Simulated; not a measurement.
# Guessed and relaxed cells of BaZnAgC6N6

Recipe of this trial structure of BaZnAgC6N6: cyanide-bridged rock-salt net of two metals, 1 guest cations a cell (F-43m, No. 216). Lengths were set from tabulated atomic sizes, so they are only a guess.

start.cif

```cif
data_structure
_symmetry_space_group_name_H-M 'P 1'
_symmetry_Int_Tables_number 1
_cell_length_a 7.3532
_cell_length_b 7.3532
_cell_length_c 7.3532
_cell_angle_alpha 60.000
_cell_angle_beta 60.000
_cell_angle_gamma 60.000
_cell_volume 281.13
loop_
_atom_site_label
_atom_site_type_symbol
_atom_site_fract_x
_atom_site_fract_y
_atom_site_fract_z
_atom_site_occupancy
Ba1 Ba 0.75000 0.75000 0.75000 1
Zn1 Zn 0.50000 0.50000 0.50000 1
Ag1 Ag 0.00000 0.00000 0.00000 1
C1 C 0.80556 0.19444 0.19444 1
C2 C 0.19444 0.19444 0.80556 1
C3 C 0.80556 0.19444 0.80556 1
C4 C 0.19444 0.80556 0.80556 1
C5 C 0.80556 0.80556 0.19444 1
C6 C 0.19444 0.80556 0.19444 1
N1 N 0.69305 0.30695 0.30695 1
N2 N 0.30695 0.30695 0.69305 1
N3 N 0.69305 0.30695 0.69305 1
N4 N 0.30695 0.69305 0.69305 1
N5 N 0.69305 0.69305 0.30695 1
N6 N 0.30695 0.69305 0.30695 1
```

These are results of an electronic-structure code, DFT PBE, scalar-relativistic, plane waves, PAW, not measurements. Cutoff 420 eV, Gaussian smearing, Γ-centred meshes. Cell and atoms relax first on a coarse mesh and then on a finer one. In between, the cell is made exact in the group found at 0.06 Å. In metals the finer mesh still leaves noise of several meV/atom or more. The steps can't lower the symmetry of their start. Collinear spin is switched on along the way, since trial moments persisted in a coarse test.

end.cif

```cif
data_structure
_symmetry_space_group_name_H-M 'P 1'
_symmetry_Int_Tables_number 1
_cell_length_a 7.8993
_cell_length_b 7.8993
_cell_length_c 7.8993
_cell_angle_alpha 60.000
_cell_angle_beta 60.000
_cell_angle_gamma 60.000
_cell_volume 348.54
loop_
_atom_site_label
_atom_site_type_symbol
_atom_site_fract_x
_atom_site_fract_y
_atom_site_fract_z
_atom_site_occupancy
Ba1 Ba 0.75000 0.75000 0.75000 1
Zn1 Zn 0.50000 0.50000 0.50000 1
Ag1 Ag 0.00000 0.00000 0.00000 1
C1 C 0.79415 0.20585 0.20585 1
C2 C 0.79415 0.79415 0.20585 1
C3 C 0.20585 0.79415 0.20585 1
C4 C 0.20585 0.79415 0.79415 1
C5 C 0.20585 0.20585 0.79415 1
C6 C 0.79415 0.20585 0.79415 1
N1 N 0.68944 0.31056 0.31056 1
N2 N 0.68944 0.68944 0.31056 1
N3 N 0.31056 0.68944 0.31056 1
N4 N 0.31056 0.68944 0.68944 1
N5 N 0.31056 0.31056 0.68944 1
N6 N 0.68944 0.31056 0.68944 1
```

The symmetry stays F-43m (No. 216). The volume per atom grows by 24.0 %, from 18.7 to 23.2 Å³. The shortest distance stays 1.17 Å (C–N). The energy falls by about 0.19 eV/atom (the start's value is from the coarse mesh). The end is written in a standard setting, so origin, axes and order of atoms can differ from the start's.

- Volume per atom: 23.24 Å³
- Density: 2.22 g/cm³
- Energy over the elements: +0.45 eV/atom
- Gap on the 6×6×6 mesh of the 15-atom cell: 0 eV (a metal)
- Net moment per atom: 0.07 μB
- Moment by site: Ag 0.4 μB

Energies over the elements count from the elements' standard structures at the same level (N₂ as a molecule), with no fitted energy shifts. A positive value: parting into the elements would lower its energy.

The last run used collinear spin and Gaussian smearing of 0.10 eV. The reference form of C is held partly by dispersion forces, which this level lacks. The magnetic state reached may not be the lowest. Symmetry constrained the relaxation, so the result can be a saddle point. In all, the 3 runs took 19 min on 1 thread of Intel(R) Xeon(R) Processor @ 2.50GHz (Skylake/Cascade Lake) (shared host). Site moments count only spheres around the atoms; the net moment includes the space between them.
